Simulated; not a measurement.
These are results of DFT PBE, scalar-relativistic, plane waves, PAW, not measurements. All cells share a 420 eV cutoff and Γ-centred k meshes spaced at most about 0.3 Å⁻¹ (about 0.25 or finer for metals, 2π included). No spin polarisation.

All energies are static (0 K, no zero-point motion).

Two relaxed structures of HfSnGeAu3:

A.

```
CELL_PARAMETERS angstrom
5.57197 0.00000 0.00000
-2.78599 4.82547 0.00000
0.00000 0.00000 4.77976
ATOMIC_POSITIONS crystal
Hf 0.00000 0.00000 0.00000
Sn 0.66667 0.33333 0.00000
Ge 0.33333 0.66667 0.00000
Au 0.66758 0.83379 0.50000
Au 0.16621 0.83379 0.50000
Au 0.16621 0.33242 0.50000
```

B.

```
CELL_PARAMETERS angstrom
5.51776 0.00000 0.00000
-2.75888 4.77852 0.00000
0.00000 0.00000 4.94706
ATOMIC_POSITIONS crystal
Hf 0.00000 0.00000 0.00000
Sn 0.33333 0.66667 0.00000
Ge 0.66667 0.33333 0.00000
Au 0.66999 0.83499 0.50000
Au 0.16501 0.83499 0.50000
Au 0.16501 0.33001 0.50000
```

**Question.** Which placement of the atoms is lower in energy, and by how much?

**Answer.** A is lower, by 46 meV/atom. The two share one framework of sites and differ in which element sits where. A has space group P-6m2 (No. 187), 21.4 Å³/atom and no gap on its mesh; B has space group P-6m2 (No. 187), 21.7 Å³/atom and no gap. Counting Au, Hf or Sn atoms around Ge (for each partner element, those within 1.25 times its shortest distance or 1.15 times the sum of covalent radii, where it is the nearest in units of that sum or under 1.3; a plus sign parts groups by distance over the sum of covalent radii), A has Ge 12 and B has Ge 3+3. In A, Hf is surrounded by 6 Au at 2.88 Å, 3 Ge at 3.22 Å and 3 Sn at 3.22 Å; Sn is surrounded by 3 Hf at 3.22 Å, 3 Ge at 3.22 Å and 12 Au at 3.67 Å; Ge has 6 Au at 2.88 Å, 3 Hf at 3.22 Å and 3 Sn at 3.22 Å; Au has 4 Au at 2.78–2.79 Å, 2 Hf at 2.88 Å, 2 Ge at 2.88 Å and 4 Sn at 3.67 Å. In B, Hf is surrounded by 6 Au at 2.93 Å, 3 Ge at 3.19 Å and 3 Sn at 3.19 Å; Sn is surrounded by 6 Au at 2.95 Å, 3 Hf at 3.19 Å and 3 Ge at 3.19 Å; Ge has 3 Hf at 3.19 Å and 3 Sn at 3.19 Å; around Au lie 4 Au at 2.73–2.79 Å, 2 Hf at 2.93 Å and 2 Sn at 2.95 Å. Both come from invented guesses.

These runs have no spin–orbit coupling, which can matter for Au and Hf.
